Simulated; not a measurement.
Input and command of a calculation (plane waves; scalar-relativistic PAW potentials unless the input names others):

```yaml
crystal:
  lattice:
    - [3.8256443822, 0.0, 0.0]
    - [0.0, 3.8256443822, 0.0]
    - [0.0, 0.0, 3.8256443822]
  atoms:
    - { symbol: Sr, position: [0.0, 0.0, 0.0] }
    - { symbol: Si, position: [0.5, 0.5, 0.5] }
basis:
  ecutwfc: 420
kpoints:
  mp_grid: { grid: [14, 14, 14] }
hamiltonian:
  xc: pbe
scf:
  occupation: { method: gaussian, width: 0.1 }
  max_iter: 80
output:
  forces: true
  eigenvalues: true
  stress: true
relax:
  adjacent_minimum: "off"
  f_tol: 0.01
  max_steps: 80
  cell: { stress_tol: 0.05 }
```

```bash
dft run input.yaml --threads 1 --pin off --max-ram 2560MiB --backend cpu --events-out ev --progress --plain --runs-dir out
```

Question: Will this input run?

Answer: The program refuses it, because of a misspelt key (the key scf.occupations typed as occupation). With the key spelt rightly it is accepted.

Abridged log:
```
Error: YAML parse error: error: line 16 column 3: unknown field `occupation`, expected one of max_iter, algorithm, n_extra_bands, self_checks, convergence, lower_state_search, omitted_lower_state_checks, lower_solution_reach, mixing, occupations, eigensolver, initial_density, exx
  --> <input>:16:3
   |
14 |   xc: pbe
15 | scf:
16 |   occupation: { method: gaussian, width: 0.1 }
   |   ^ unknown field `occupation`, expected one of max_iter, algorithm, n_extra_bands, self_checks, convergence, lower_state_search, omitted_lower_state_checks, lower_solution_reach, mixing, occupations, eigensolver, initial_density, exx
17 |   max_iter: 80
18 | output:
   |
```